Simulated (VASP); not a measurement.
Set up this calculation in VASP 6.6.1, as the native input.

- Task: single point
- Functional: PBE
- Potentials or basis: VASP PAW PBE potentials, release 64 (Hf_pv, Te)
- Cutoff: 520 eV
- k mesh: 6 × 6 × 4
- Occupations: fermi-dirac, width 0.02 eV
- Spin: no spin polarisation
- Dipole correction: no
- Further INCAR settings: ALGO = Normal; EDIFF = 1e-07; NBANDS = 18

The structure of HfTe2 lies in POSCAR:

```
HfTe2
1.0
    3.9743065410      0.0000000000      0.0000000000
   -1.9871532705      3.4418504269      0.0000000000
    0.0000000000      0.0000000000      6.7600781350
Hf Te
1 2
Direct
    0.0000000000      0.0000000000      0.0000000000
    0.3333333333      0.6666666667      0.2580955092
    0.6666666667      0.3333333333      0.7419044908
```

The cell was built by a generator and needn't be a form met in nature.

One way to write it, as run:

INCAR

```
SYSTEM = HfTe2
PREC = Accurate ; ENCUT = 520
EDIFF = 1E-7 ; ISMEAR = -1
SIGMA = 0.02 ; LREAL = .False.
LASPH = .True. ; NELM = 100
ALGO = Normal ; ISIF = 2
LWAVE = .False. ; LCHARG = .False.
GGA = PE ; NBANDS = 18
```

KPOINTS

```
regular mesh
0
Gamma
  6 6 4
  0 0 0
```

Potentials or basis: VASP PAW PBE potentials, release 64 (Hf_pv, Te).

Run with:

```sh
$ cat potpaw_PBE.64/Hf_pv/POTCAR potpaw_PBE.64/Te/POTCAR > POTCAR
$ mpirun -np 1 vasp_std > vasp.out
```

It gave:

```yaml
Pressure: 1.0 GPa
Largest_force: 0.188 eV/Å
Band_gap_on_the_k_mesh: none (metal or under the smearing width)
```

Caveat: this functional lacks dispersion, which binds the layers, so the pressure and a relaxed spacing across them are unreliable.

Run time: 32 s on 1 thread of Intel(R) Xeon(R) Platinum 8375C CPU @ 2.90GHz (Ice Lake), on a shared host, peak memory 0.21 GiB.
